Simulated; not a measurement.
**Relaxing FeW3**

Method: DFT PBE, scalar-relativistic, plane waves, PAW. Cutoff 420 eV, Γ-centred k mesh, Gaussian smearing, no spin polarisation in the final step.

A relaxed cell is given with its space group left out.

```
CELL_PARAMETERS angstrom
4.42546 0.00000 0.00000
-2.21273 3.83256 0.00000
0.00000 0.00000 4.38871
ATOMIC_POSITIONS crystal
Fe 0.00000 0.00000 0.00000
W 0.00000 0.00000 0.50000
W 0.33333 0.66667 0.00000
W 0.66667 0.33333 0.00000
```

The zero of energy is the elements' standard structures at the same level; no fitted shifts are applied.

(1) What space group does it have?

(2) How far does it lie from the elements in energy?

(3) Is it a metal?

Answers

(1) P6/mmm (No. 191). Conventional cell: a = 4.425 Å, c = 4.389 Å. Fe has 2 W at 2.19 Å and 6 W at 2.56 Å; around W on Wyckoff site b (1 atom of the primitive cell) lie 2 Fe at 2.19 Å; W on Wyckoff site c (2 atoms of the primitive cell) has 3 Fe at 2.56 Å and 3 W at 2.56 Å.

(2) 1.71 eV/atom.

(3) Yes, bands cross the Fermi level on the 12×12×10 mesh.

The final run used a 12×12×10 mesh on its 4-atom cell and 0.10 eV smearing. The k mesh leaves about 4 meV/atom of noise in metals. Spin–orbit coupling is left out. The cell came from a trial start, so FeW3 may not exist in this structure.

Cost: 3 runs of about 1.6 core-minutes in all, on Intel Xeon 6975P-C (Granite Rapids) (shared hosts).